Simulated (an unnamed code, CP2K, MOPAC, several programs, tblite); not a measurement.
Energy against volume for AlN in the zincblende structure, at fixed shape and fractional coordinates, computed by several methods (PBE and r2SCAN, where shown, with plane waves in the unnamed code); the cell shown is that of r2SCAN. The symmetry is F-43m (No. 216, cubic); conventional cell a = 4.370 Å, 10.43 Å³ an atom. Al is surrounded by 4 N at 1.89 Å; N is surrounded by 4 Al at 1.89 Å. No spin polarisation and no zero-point or thermal motion. Energies count from each curve's lowest point; fits are third-order Birch-Murnaghan.

```yaml
crystal:
  lattice:
    - [0.00000, 2.18488, 2.18488]
    - [2.18488, 0.00000, 2.18488]
    - [2.18488, 2.18488, 0.00000]
  atoms:
    - { symbol: Al, position: [0.00000, 0.00000, 0.00000] }
    - { symbol: N, position: [0.25000, 0.25000, 0.25000] }
```

Problem. PBE, on the shape of its own relaxed cell, gives
```
V (Å³/atom)  E (meV/atom)
     10.030         25.60
     10.350          6.10
     10.670          0.00
     10.990          5.46
     11.311         20.97
```
What equilibrium volume and bulk modulus follow?

Solution. V₀ = 10.67 Å³ an atom and B₀ = 193 GPa.

PM7 (MOPAC), on the shape of the cell shown, as a cluster of 64 atoms at the zone centre:

| V (Å³/atom) | E (meV/atom) |
| --- | --- |
| 9.178 | 1473.17 |
| 9.804 | 823.09 |
| 10.430 | 393.67 |
| 11.056 | 131.71 |
| 11.682 | 0.00 |

The lowest point is an end point, so the minimum isn't bracketed.

Problem. PBE/DZVP (CP2K), on the shape of the cell shown, gives
```csv
V (Å³/atom),E (meV/atom)
9.178,148.21
9.804,42.03
10.430,0.00
11.056,6.10
11.682,48.31
```
What equilibrium volume and bulk modulus follow?

Solution. V₀ = 10.65 Å³ an atom and B₀ = 188 GPa.

PBE/SZV (CP2K), on the shape of the cell shown:
```
V (Å³/atom)  E (meV/atom)
      9.178        297.09
      9.804        132.37
     10.430         39.18
     11.056          0.00
     11.682          1.81
```
V₀ = 11.33 Å³ an atom and B₀ = 168 GPa.

GFN1-xTB (tblite), on the shape of the cell shown, as a cluster of 64 atoms at the zone centre:
```tsv
V (Å³/atom)	E (meV/atom)
9.178	540.67
9.804	313.21
10.430	159.28
11.056	59.55
11.682	0.00
```
This method gives a far smaller gap than DFT, or none.
The lowest point is an end point, so the minimum isn't bracketed.

Wall time of the runs: PBE single point in the unnamed code (5 runs, 2 atoms), 0.38 to 0.39 s each on 2 threads. They ran on Arm Neoverse V2. The hosts were shared with other jobs. The unnamed code was a development build.
